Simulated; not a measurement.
The calculation used DFT PBE, scalar-relativistic, plane waves, PAW. Settings: cutoff 420 eV, Γ-centred meshes spaced at most about 0.3 Å⁻¹, and about 0.25 Å⁻¹ or finer for metals (2π included), Gaussian smearing. No spin polarisation.

These are static total energies at zero pressure.

**Question.** Which of these relaxed structures of Sr4Yb is the lowest in energy?
A.

```xyz
10
Lattice="9.6037 0.0000 0.0000 -4.8019 8.3171 0.0000 0.0000 0.0000 7.0037" Properties=species:S:1:pos:R:3 pbc="T T T"
Sr    4.8019    5.1375    1.7509
Sr    2.7536    1.5898    1.7509
Sr    6.8502    1.5898    1.7509
Sr    0.0000    3.1795    5.2528
Sr    2.0483    6.7273    5.2528
Sr   -2.0483    6.7273    5.2528
Sr    0.0000    5.5447    1.7509
Sr    4.8019    2.7724    5.2528
Yb    0.0000    0.0000    0.0000
Yb    0.0000    0.0000    3.5018
```

B.

```xyz
5
Lattice="8.0865 0.0000 0.0000 0.0000 8.0865 0.0000 0.0000 0.0000 4.0104" Properties=species:S:1:pos:R:3 pbc="T T T"
Sr    5.0941    1.6691    0.7631
Sr    2.9924    6.4174    0.7631
Sr    1.6691    2.9924    3.2473
Sr    6.4174    5.0941    3.2473
Yb    0.0000    0.0000    2.0052
```

**Answer.** B. The other, A, lies 11 meV/atom higher. Forms: B P-4; A P6_3/mmc. Counting all near atoms (those within 1.25 times the shortest distance at each site; a plus sign parts nearer from farther groups; a slash parts the counts of unlike sites): B has Sr 9, Yb 4+6; A has Sr 2+4/6+6, Yb 8. Both come from invented guesses. The lowest form computed isn't among them: it has space group P4/mcc (No. 124), 53.2 Å³/atom and lies 122 meV/atom below the best shown. Even the lowest of the cells shown lies +0.23 eV/atom against the elements.

The k mesh leaves some 4 meV/atom of noise in the energy of each metallic cell. The 4f shell of Yb is treated without a Hubbard U. Cells relaxed within their symmetry can be saddle points. Some structure types and database cells were kept out of the candidates from the start, so a known form may be missing.
